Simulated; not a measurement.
Method: DFT PBE, scalar-relativistic, plane waves, PAW. Settings: cutoff 420 eV, Γ-centred meshes spaced at most about 0.3 Å⁻¹, and about 0.25 Å⁻¹ or finer for metals (2π included), Gaussian smearing. No spin polarisation in the final relaxations.

All energies are static (0 K, no zero-point motion).

Two forms of SiNi3Mo2 were relaxed alike.

A.

```cif
data_structure
_symmetry_space_group_name_H-M 'P-1'
_symmetry_Int_Tables_number 2
_cell_length_a 4.0220
_cell_length_b 6.3069
_cell_length_c 6.7191
_cell_angle_alpha 98.677
_cell_angle_beta 92.709
_cell_angle_gamma 107.083
_cell_volume 160.29
loop_
_atom_site_label
_atom_site_type_symbol
_atom_site_symmetry_multiplicity
_atom_site_Wyckoff_symbol
_atom_site_fract_x
_atom_site_fract_y
_atom_site_fract_z
_atom_site_occupancy
Si1 Si 1 b 0.00000 0.00000 0.50000 1
Si2 Si 1 d 0.50000 0.00000 0.00000 1
Ni1 Ni 2 i 0.55502 0.10419 0.67877 1
Ni2 Ni 2 i 0.03016 0.08711 0.18386 1
Ni3 Ni 2 i 0.20806 0.49850 0.28482 1
Mo1 Mo 2 i 0.64394 0.32745 0.36340 1
Mo2 Mo 2 i 0.22757 0.35884 0.91290 1
```

B.

```cif
data_structure
_symmetry_space_group_name_H-M 'R-3m:H'
_symmetry_Int_Tables_number 166
_cell_length_a 3.8760
_cell_length_b 3.8760
_cell_length_c 18.3649
_cell_angle_alpha 90.000
_cell_angle_beta 90.000
_cell_angle_gamma 120.000
_cell_volume 238.94
loop_
_atom_site_label
_atom_site_type_symbol
_atom_site_symmetry_multiplicity
_atom_site_Wyckoff_symbol
_atom_site_fract_x
_atom_site_fract_y
_atom_site_fract_z
_atom_site_occupancy
Si1 Si 3 b 0.66667 0.33333 0.83333 1
Ni1 Ni 6 c 0.33333 0.66667 0.79948 1
Ni2 Ni 3 a 0.00000 0.00000 0.00000 1
Mo1 Mo 6 c 0.00000 0.00000 0.72628 1
```

Question: Which would you expect to be lower, and how large is the difference?

Answer: A is lower, by 24 meV/atom. A has space group P-1 (No. 2), 13.4 Å³/atom and no gap on its mesh; B has space group R-3m (No. 166), 13.3 Å³/atom and no gap. Counting Mo or Ni atoms around Si (for each partner element, those within 1.25 times its shortest distance or 1.15 times the sum of covalent radii, where it is the nearest in units of that sum or under 1.3; a plus sign parts groups by distance over the sum of covalent radii; a slash parts the counts of unlike sites), A has Si 12/6+6 and B has Si 6+6. In A, around Si on its first site lie 6 Ni at 2.27–2.39 Å and 6 Mo at 3.06–3.21 Å; Ni on its first site has 3 Si at 2.35–2.39 Å, 4 Ni at 2.37–2.59 Å, 3 Mo at 2.57–2.73 Å and 1 Mo at 2.94 Å; Mo on its first site has 3 Ni at 2.33–2.42 Å, 4 Ni at 2.57–2.70 Å, 1 Si at 2.86 Å, 1 Mo at 2.87 Å, 2 Si at 3.06–3.08 Å and 3 Mo at 3.15–3.45 Å; 4 more sites not described. In B, Si is surrounded by 6 Ni at 2.32 Å and 6 Mo at 2.98 Å; Ni on a site of symmetry 3m has 3 Si at 2.32 Å, 4 Ni at 2.44–2.56 Å and 4 Mo at 2.59–2.61 Å; around Mo lie 7 Ni at 2.49–2.61 Å, 3 Si at 2.98 Å and 3 Mo at 3.13 Å; 1 more site not described. Both come from invented guesses.

Trial moments died out on the coarse mesh in P-1 and R-3m; another magnetic start might hold. Cells relaxed within their symmetry can be saddle points. The P-1 cell of SiNi3Mo2 came from shaking the R-3m one.

Wall time of the runs with 6 to 12 atoms in the input, where recorded: PBE single point (3 runs), 8.3 to 53 s each; PBE cell relaxation (2 runs), 85 s to 4.7 min each. They ran on 4 threads of Arm Neoverse V2. Launch command: `dft run input.yaml --threads 4 --pin off --max-ram 8192MiB --backend cpu --events-out ev --progress --plain --runs-dir out`. The times give a sense of scale, and aren't a controlled comparison. The hosts were shared, so the times are rough. The program was a development build.
